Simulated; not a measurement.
LuAlAs2, ordered on the rocksalt lattice (R-3m) with 4 atoms a cell, relaxed with r2SCAN. It is trigonal, R-3m (No. 166); conventional cell a = 3.876 Å, c = 18.922 Å, 20.52 Å³ an atom. Al is surrounded by 6 As at 2.65 Å; Lu is surrounded by 6 As at 2.83 Å; As is surrounded by 3 Al at 2.65 Å and 3 Lu at 2.83 Å.

```xyz
4
Lattice="1.9382 1.1190 6.3073 -1.9382 1.1190 6.3073 0.0000 -2.2380 6.3073" Properties=species:S:1:pos:R:3 pbc="T T T"
Al    1.9382    1.1190    6.3073
Lu    0.0000    0.0000    9.4609
As    0.0000    0.0000    4.8906
As    0.0000    0.0000   14.0312
```

The questions ask for values computed with a PAW code on this geometry. Non-magnetic throughout. Whether this structure exists isn't addressed.

Q: What gap does PBE give, and where are the band edges?

A: PBE gives no gap: the lowest nominally empty band dips 0.81 eV below the top of the last filled one (its bottom at F, the top at Γ), so the cell is a metal or semimetal at this level.

Q: What does PBE+SOC give for the gap (8×8×8 mesh)?

A: PBE+SOC gives no gap: the lowest nominally empty band dips 0.84 eV below the top of the last filled one (its bottom at F, the top at Γ), so the cell is a metal or semimetal at this level.

Q: Estimate the gap with r2SCAN on 8×8×8.

A: With r2SCAN the bands overlap by 0.43 eV (counted from 1, band 29 peaks at Γ and band 30 bottoms out at F): no gap.

Q: What do these levels agree on?

A: No level opens a gap, but no hybrid is among them, and semilocal functionals can close a real gap.

Only the levels marked +SOC include spin-orbit coupling.

Run times: 5 timed runs behind this (inputs of 4 atoms) took 8.4 to 69 s of wall time each (median 21 s), on 2 threads (processor not recorded). Of these: PBE band structure, 8.4 s; r2SCAN single point, 18 s; PBE relaxation, 21 s; r2SCAN relaxation, 69 s. Launch command: `dft run input.yaml --threads 2 --pin off --max-ram 2211MiB --backend cpu --events-out ev --progress --plain --runs-dir out`. This isn't a like-for-like benchmark. The program was a development build.
